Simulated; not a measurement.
Input of a run:

Contents of input.yaml:

```yaml
crystal:
  lattice:
    - [3.00434008, 0.0, 0.0]
    - [0.0, 3.00434008, 0.0]
    - [0.0, 0.0, 3.00434008]
  atoms:
    - { symbol: Eu, position: [0.0, 0.0, 0.0], spin: 8.5 }
    - { symbol: "N", position: [0.5, 0.5, 0.5] }
hamiltonian:
  xc: pbe
  pseudopotentials: { kind: paw }
magnetization:
  spin_polarized: true
kpoints:
  mp_grid: { grid: [9, 9, 9] }
scf:
  occupations: { method: fermi_dirac, width: 0.05 }
output:
  forces: true
  stress: true
  eigenvalues: true
```

Potentials or basis: built-in PAW.

Run with:

```console
$ dft run input.yaml --threads 2 --pin off --max-ram 5120MiB --backend cpu --events-out ev --progress --plain --runs-dir out
```

Question: Predict the net moment.

Answer: 6.00 μB per cell.

Question: What does it give for the band gap on the k mesh?

Answer: None (metal or under the smearing width).

Question: Estimate the pressure.

Answer: 8.5 GPa.

Caveat: the pressure holds a Pulay correction of +0.4 GPa for the finite cutoff; spin-orbit coupling is left out, which moves the levels of the heavy elements; a cell with one magnetic atom can't hold antiferromagnetic order, which such compounds often take; without U or exact exchange the f levels are misplaced, which can close gaps and shift moments and volumes. With open d or f shells a metallic result of PBE can be an artefact of self-interaction; +U or a hybrid may open a gap.

Timing: the PBE single point behind this (2 atoms in its input) took 2.9 s of wall time on 2 threads of Arm Neoverse V2, with a peak memory of 0.35 GiB. The host was shared, and the program was a development build.
